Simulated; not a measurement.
Two states of Ba2NiWO6

```
Ba W Ni O
1.0
    -0.05371    4.04505    4.03556
     4.02795   -0.01440    3.99625
     4.06023    4.03802   -0.04669
Ba W Ni O
2 1 1 6
Direct
  0.24314 0.25496 0.24481
  0.73374 0.76183 0.74672
  0.99889 0.00897 0.00317
  0.48974 0.50307 0.50656
  0.75586 0.23510 0.25127
  0.22729 0.73113 0.26584
  0.24095 0.74753 0.78010
  0.76568 0.24887 0.74538
  0.23951 0.24793 0.74157
  0.72051 0.76076 0.25518
```

Single point with PBE, with U_eff = 6.68 eV on Ni d (all-electron-ortho-atomic projectors). Cutoff 420 eV, PAW datasets, 4×4×4 (shifted by 0.5, 0.5, 0 steps) k mesh, fermi-dirac filling (width 0.0195 eV).

State A: no moments (no spin polarisation). State B: Ni4 down (collinear spin).

Compare the two self-consistent states.

State B is lower by 210.8 meV an atom at zero smearing.

```
state  free energy (meV/atom)  largest moment in a small sphere (μB)  net moment (μB/cell)  gap on mesh (eV)  pressure (GPa)  largest force (eV/Å)
    A                   210.8                                   0.00                  0.00              1.00            -1.2                  2.40
    B                     0.0                                   1.71                  2.00              2.55            -0.3                  2.84
```

Origin: a strained cell with displaced atoms, so it need not be a known compound. Caveats: an odd or shifted mesh can miss the band edges, so this level's true gap may be smaller; no spin-orbit coupling, which can shift this gap by tenths of an eV; atoms or cell far from equilibrium; gaps of Fe, Co and Ni magnets come out low on these datasets.

Timing: of two timed runs behind this (inputs of 10 atoms), the shorter took 57 s of wall time and the longer 95 s, on 2 threads (processor not recorded). The program was a development build.
